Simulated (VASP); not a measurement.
# MgO: band gap with a hybrid functional, by functional

MgO, Fm-3m (no. 225), 2 atoms in the cell.

| Functional | Gap, path and mesh (eV) | Direct gap, path and mesh (eV) | Gap on the mesh (eV) | Direct gap at Γ (eV) |
|---|---|---|---|---|
| HF | 15.63 | 15.63 | 15.63 | 15.63 |
| HF with LDA correlation | 15.84 | 15.84 | 15.84 | 15.84 |
| MS2h | 6.11 | 6.11 | 6.11 | 6.11 |

## Input of the first row

INCAR.step1:
```
SYSTEM = MgO
PREC     = Accurate       ! precision mode
ENCUT    = 450            ! plane-wave cutoff, eV
EDIFF    = 1E-5           ! SCF threshold, eV
ISMEAR   = 0              ! smearing method
SIGMA    = 0.02           ! smearing width, eV
LREAL    = .False.        ! projectors in reciprocal space
LASPH    = .True.         ! aspherical terms in the spheres
GGA_COMPAT= .False.      
ALGO     = Normal         ! electronic algorithm
NELM     = 150            ! most SCF steps
ISIF     = 2              ! what is computed and relaxed
LWAVE    = .True.         ! write WAVECAR
LCHARG   = .False.        ! write CHGCAR
GGA      = PE             ! functional
NBANDS   = 11             ! bands
KPAR     = 4             
```

INCAR.step2, as INCAR.step1 but for:
```
- EDIFF = 1E-5
- LWAVE = .True.
+ EDIFF = 1E-6
+ LWAVE = .False.
+ ISTART = 1
+ LHFCALC = .True.
+ AEXX = 1.0
+ ALDAC = 0.0
+ AGGAC = 0.0
+ PRECFOCK = Fast
+ HFRCUT = -1
```

KPOINTS:
```
k-points
0
Gamma
  8 8 8
```

KPOINTS_OPT:
```
path GXWKGLUWLK,UX
6
line-mode
reciprocal
 0.0000000000  0.0000000000  0.0000000000  G
 0.5000000000  0.0000000000  0.5000000000  X

 0.5000000000  0.0000000000  0.5000000000  X
 0.5000000000  0.2500000000  0.7500000000  W

 0.5000000000  0.2500000000  0.7500000000  W
 0.3750000000  0.3750000000  0.7500000000  K

 0.3750000000  0.3750000000  0.7500000000  K
 0.0000000000  0.0000000000  0.0000000000  G

 0.0000000000  0.0000000000  0.0000000000  G
 0.5000000000  0.5000000000  0.5000000000  L

 0.5000000000  0.5000000000  0.5000000000  L
 0.6250000000  0.2500000000  0.6250000000  U

 0.6250000000  0.2500000000  0.6250000000  U
 0.5000000000  0.2500000000  0.7500000000  W

 0.5000000000  0.2500000000  0.7500000000  W
 0.5000000000  0.5000000000  0.5000000000  L

 0.5000000000  0.5000000000  0.5000000000  L
 0.3750000000  0.3750000000  0.7500000000  K

 0.6250000000  0.2500000000  0.6250000000  U
 0.5000000000  0.0000000000  0.5000000000  X
```

POSCAR:
```
MgO
1.0
    0.0000000000      2.0970013927      2.0970013927
    2.0970013927      0.0000000000      2.0970013927
    2.0970013927      2.0970013927      0.0000000000
Mg O
1 1
Direct
    0.0000000000      0.0000000000      0.0000000000
    0.5000000000      0.5000000000      0.5000000000
```

Commands (each step's output is kept before the next begins):
```
cat potpaw_PBE.64/Mg/POTCAR potpaw_PBE.64/O/POTCAR > POTCAR
cp INCAR.step1 INCAR
mpirun -np 4 vasp_std > vasp.out
cp INCAR.step2 INCAR
mpirun -np 4 vasp_std > vasp.out
```

Changes of the last row against the first:
```
(step 2)
- GGA = PE
- AEXX = 1.0
- ALDAC = 0.0
- AGGAC = 0.0
+ METAGGA = MS2
+ AEXX = 0.09
+ LMIXTAU = True
```

VASP 6.6.1 took 658 s on 4 cores (Intel Xeon Platinum 8259CL @ 2.50GHz (Skylake/Cascade Lake)), a shared host.
